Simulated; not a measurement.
## EuF2, a known structure type with other elements, at an estimated volume

```
Eu F
1.0
     3.03445    3.03445    0.00000
    -3.03445    3.03445    0.00000
     0.00000    0.00000    6.06889
Eu F
2 4
Direct
  0.00000 0.00000 0.00000
  0.50000 0.50000 0.50000
  0.50000 0.00000 0.25000
  0.00000 0.50000 0.75000
  0.50000 0.00000 0.75000
  0.00000 0.50000 0.25000
```

Level: PBE, with U_eff = 2.11 eV on Eu f (all-electron-ortho-atomic projectors), collinear spin; 420 eV; 6×6×4 Γ-centred mesh; fermi-dirac occupations (width 0.1 eV); the program, fixed geometry.

Magnetic state (reached from a saved solution, and it need not be the lowest): Eu1 up, Eu2 down.

Give the spin moments.

Eu1 +6.96, Eu2 -6.96 μB of spin moment in Bader basins; net size 0.00 μB a cell.

What do density and ELF say about some of the short contacts?

Eu–F at 2.63 Å: least valence density 0.19 e/Å³ and ELF 0.06 there. F–F at 3.03 Å: least valence density 0.05 e/Å³ and ELF 0.02 there, a closed-shell (ionic or weak) contact. Both are smooth PAW fields, read partly inside the augmentation spheres.

Is the cell too large or too small?

The pressure is -4.7 GPa (compression positive), so with the atoms held at these fractions the cell would first shrink.

Which orbitals make up the band edges?

Within 0.7 eV of the edges, the states project mainly on Eu f (99 %) below the gap and on Eu s (78 %) and F s (14 %) above it.

What is the band gap?

The gap is 0.90 eV, indirect or between spins (the least direct gap found is 0.95 eV).

Give the Bader charges.

Bader charges in e: Eu +1.69, F -0.84. In the mean Eu gives up most and F takes most.

Origin: a known structure type with other elements, at an estimated volume, so it need not be a known compound.

Cost: the run behind this (6 atoms in its input) took 41 s of wall time on one thread (processor not recorded). Launch command: `dft run input.yaml --threads 1 --pin off --max-ram 2560MiB --backend cpu --events-out ev --progress --plain --runs-dir out`. The program was a development build.
